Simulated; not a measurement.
# MgTe: rattling a relaxed structure

It was reached by relaxing an invented guess, and it needn't be the stable form of this composition.

All numbers below come from an electronic-structure code, DFT PBE, scalar-relativistic, plane waves, PAW. Plane waves to 420 eV, a k mesh through Γ of 4×4×4 on the computed 10-atom cell and Gaussian smearing (0.02 eV); no spin polarisation.

The cell below (10 atoms, space group F-43m (No. 216)) is relaxed within its symmetry.

```yaml
crystal:
  lattice:
    - [0.00000, 6.09155, 6.09155]
    - [6.09155, 0.00000, 6.09155]
    - [6.09155, 6.09155, 0.00000]
  atoms:
    - { symbol: Mg, position: [0.25000, 0.25000, 0.25000] }
    - { symbol: Mg, position: [0.33722, 0.88759, 0.88759] }
    - { symbol: Mg, position: [0.88759, 0.33722, 0.88759] }
    - { symbol: Mg, position: [0.88759, 0.88759, 0.33722] }
    - { symbol: Mg, position: [0.88759, 0.88759, 0.88759] }
    - { symbol: Te, position: [0.12020, 0.12020, 0.12020] }
    - { symbol: Te, position: [0.12020, 0.63941, 0.12020] }
    - { symbol: Te, position: [0.12020, 0.12020, 0.63941] }
    - { symbol: Te, position: [0.63941, 0.12020, 0.12020] }
    - { symbol: Te, position: [0.75000, 0.75000, 0.75000] }
```

For the test it was strained at random (σ = 1.5 % a component), the atoms were moved at random (σ = 0.05 Å), and all was relaxed again on a coarse 2×2×2 mesh (in the run’s order of axes) with 0.10 eV smearing, with no symmetry imposed.

These runs have no spin–orbit coupling, which can matter for Te.

Question: Does it come back?

Answer: It returns, within 1 meV/atom of the unmoved cell on that mesh and with the same symmetry when read at 0.1 Å (P1 at 0.01 Å, so small strains and shifts remain). So it is stable against the distortions that fit this cell and that this random move excites. Modes that don't fit the cell aren't tested.

Wall-clock times with 10 atoms in the input, where recorded: PBE single point, 5.6 s; PBE cell relaxation (2 runs), 51 to 67 s each. They ran on one thread of Arm Neoverse V1. Launch command: `dft run input.yaml --threads 1 --pin off --max-ram 2560MiB --backend cpu --events-out ev --progress --plain --runs-dir out`. Each time covers all that its run computed. The hosts were shared, and the program was a development build.
